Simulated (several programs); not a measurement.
# Many methods on one cell: ZnSnP2 (ordering on zincblende)

ZnSnP2, ordered on the zincblende lattice (P-4m2) with 8 atoms a cell, relaxed with r2SCAN in the unnamed code, was computed with several methods. It is tetragonal, P-4m2 (No. 115); a = 4.051 Å, c = 11.210 Å in the conventional setting, 23.00 Å³ an atom. Zn is surrounded by 4 P at 2.33–2.45 Å; P is surrounded by 4 Zn at 2.33 Å; P is surrounded by 2 Zn at 2.45 Å and 2 Sn at 2.49 Å; Sn is surrounded by 4 P at 2.49–2.59 Å; P is surrounded by 4 Sn at 2.59 Å. Note: simulated data, non-magnetic, for a generated structure that need not be the stable one.

Space group P-4m2 (No. 115). a = 4.051 Å, b = 4.051 Å, c = 11.210 Å, α = 90.00°, β = 90.00°, γ = 90.00°
```csv
atom,site,symmetry,x,y,z
Zn,2g,2mm.,0.5000,0.0000,0.8977
P,1b,-4m2,0.5000,0.5000,0.0000
P,2e,2mm.,0.0000,0.0000,0.2255
Sn,2g,2mm.,0.5000,0.0000,0.3553
P,1c,-4m2,0.5000,0.5000,0.5000
```

Gaps and times are for a single point on this cell; volume and bulk modulus come from each method's own relaxation or energy curve at fixed shape, which is too stiff where a cell has free coordinates or axes. Times are rough, from shared hosts (Arm Neoverse V2; NVIDIA H100 80GB HBM3), and each method has its own mesh and cell size. A dagger marks a closed or tiny gap in a crystal that DFT finds insulating: a failure of the method or a wrong SCF state. A double dagger marks a value from a curve with shape and coordinates held. A star marks a curve whose lowest point is an end point. PM6 (MOPAC), PM7 (MOPAC), GFN1-xTB (tblite), GFN2-xTB (tblite) treat a cluster of cells at its zone centre, which samples few k points: where these miss a band edge, the gap comes out too large for that reason alone. Gaps from k meshes are read at a limited set of points (mesh, symmetry points, PBE's band edges), so each method's own least gap may be somewhat smaller. xTB and the PM methods were fitted mostly to molecules, and can miss a solid's gap by electronvolts. Minimal bases can be far off for gaps. Times of the plane-wave rungs are withheld (a dash), since they come from other jobs, hosts and meshes; the meshes of hybrids and Hartree-Fock don't converge their gaps to the digits shown. d marks a direct gap, i an indirect one (no mark: not told apart), a dash a value that wasn't computed or didn't pass its checks.

```json
{"method": "GFN1-xTB (tblite)", "kind": "tight binding", "gap (eV)": "0.00†", "own volume (Å³/atom)": "–", "bulk modulus (GPa)": "–", "atoms computed": "cluster", "processor time": "–"}
{"method": "PM7 (MOPAC)", "kind": "semi-empirical", "gap (eV)": "4.31", "own volume (Å³/atom)": "–", "bulk modulus (GPa)": "–", "atoms computed": "cluster", "processor time": "–"}
{"method": "GFN2-xTB (tblite)", "kind": "tight binding", "gap (eV)": "0.00†", "own volume (Å³/atom)": "–", "bulk modulus (GPa)": "–", "atoms computed": "cluster", "processor time": "–"}
{"method": "light PBE (260 eV, its own mesh)", "kind": "light plane-wave", "gap (eV)": "0.08 d", "own volume (Å³/atom)": "–", "bulk modulus (GPa)": "–", "atoms computed": "8", "processor time": "3.8 s"}
{"method": "PM6 (MOPAC)", "kind": "semi-empirical", "gap (eV)": "3.19", "own volume (Å³/atom)": "–", "bulk modulus (GPa)": "–", "atoms computed": "cluster", "processor time": "–"}
{"method": "PBE+SOC", "kind": "semilocal", "gap (eV)": "0.04 d", "own volume (Å³/atom)": "–", "bulk modulus (GPa)": "–", "atoms computed": "8", "processor time": "–"}
{"method": "PBE/SZV (CP2K)", "kind": "small basis", "gap (eV)": "0.00†", "own volume (Å³/atom)": "25.41*‡", "bulk modulus (GPa)": "–", "atoms computed": "8", "processor time": "–"}
{"method": "PBE", "kind": "semilocal", "gap (eV)": "0.04 d", "own volume (Å³/atom)": "23.69", "bulk modulus (GPa)": "61‡", "atoms computed": "8", "processor time": "–"}
{"method": "PBE/DZVP (CP2K)", "kind": "small basis", "gap (eV)": "0.04 d", "own volume (Å³/atom)": "24.01‡", "bulk modulus (GPa)": "60‡", "atoms computed": "8", "processor time": "–"}
{"method": "r2SCAN", "kind": "semilocal", "gap (eV)": "0.28 i", "own volume (Å³/atom)": "23.00", "bulk modulus (GPa)": "70‡", "atoms computed": "8", "processor time": "–"}
{"method": "HSE06", "kind": "hybrid", "gap (eV)": "0.63 i", "own volume (Å³/atom)": "–", "bulk modulus (GPa)": "–", "atoms computed": "8", "processor time": "–"}
```

Against HSE06 (0.63 eV) and with closed or daggered gaps left aside, the nearest gap at the points sampled is that of r2SCAN (-0.35 eV) and the farthest that of PM7 (MOPAC) (+3.69 eV). HSE06 is only a yardstick of convenience, and nearness to it can be luck.

Volumes against r2SCAN's: PBE +3.0 %.

Only the rows marked +SOC include spin-orbit coupling.
